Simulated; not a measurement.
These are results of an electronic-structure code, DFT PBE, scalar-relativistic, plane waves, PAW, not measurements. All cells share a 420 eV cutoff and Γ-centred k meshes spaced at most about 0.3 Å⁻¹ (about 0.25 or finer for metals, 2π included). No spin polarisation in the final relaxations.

Temperature and zero-point effects are left out.

Two forms of IrW₃ were relaxed alike.

A.

```xyz
4
Lattice="2.7907 0.0000 0.0000 -1.3954 2.4168 0.0000 0.0000 0.0000 9.3984" Properties=species:S:1:pos:R:3 pbc="T T T"
Ir    1.3954    0.8056    0.0000
W     1.3954    0.8056    4.6992
W     0.0000    1.6112    2.2423
W     0.0000    1.6112    7.1561
```

B.

```xyz
4
Lattice="0.0000 3.1650 3.1650 3.1650 0.0000 3.1650 3.1650 3.1650 0.0000" Properties=species:S:1:pos:R:3 pbc="T T T"
Ir    0.0000    0.0000    0.0000
W     1.5825    1.5825    1.5825
W     4.7475    4.7475    4.7475
W     3.1650    3.1650    3.1650
```

Problem. Which would you expect to be lower, and how large is the difference?

Solution. A is lower, by 82 meV/atom. A has Ir and W ordered on hcp sites, space group P-6m2 (No. 187), 15.8 Å³/atom and no gap on its mesh; B has the BiF3 (D0_3) type, space group Fm-3m (No. 225), 15.9 Å³/atom and no gap. Counting all near atoms (those within 1.25 times the shortest distance at each site; a plus sign parts nearer from farther groups), A has Ir 12, W 12 and B has Ir 8+6, W 8+6. Even the lower one lies +0.14 eV/atom against the reference forms of the elements (uncorrected), so neither is stable at this level. In A, around Ir lie 6 W at 2.76 Å and 6 Ir at 2.79 Å; W on a site of symmetry -6m2 has 12 W at 2.79–2.94 Å; W on a site of symmetry 3m is surrounded by 3 Ir at 2.76 Å and 9 W at 2.79–2.94 Å. In B, around Ir lie 8 W at 2.74 Å and 6 W at 3.16 Å; W on a site of symmetry -43m is surrounded by 4 Ir at 2.74 Å, 4 W at 2.74 Å and 6 W at 3.16 Å; W on a site of symmetry m-3m is surrounded by 8 W at 2.74 Å and 6 Ir at 3.16 Å. Both come from invented guesses. A third cell relaxed alike, in Pm-3m, lies 101 meV/atom below the lower of the two.

These runs have no spin–orbit coupling, which can matter for Ir and W. Cells relaxed within their symmetry can be saddle points.

Run times: 3 of the runs behind this (PBE cell relaxation; inputs of 4 atoms) needed 40 s to 4.7 min of wall time each, on one thread of Intel Xeon at 2.5 GHz (Skylake/Cascade Lake). Launch command: `dft run input.yaml --threads 1 --pin off --max-ram 2560MiB --backend cpu --events-out ev --progress --plain --runs-dir out`. The hosts were shared with other jobs. The program was a development build.
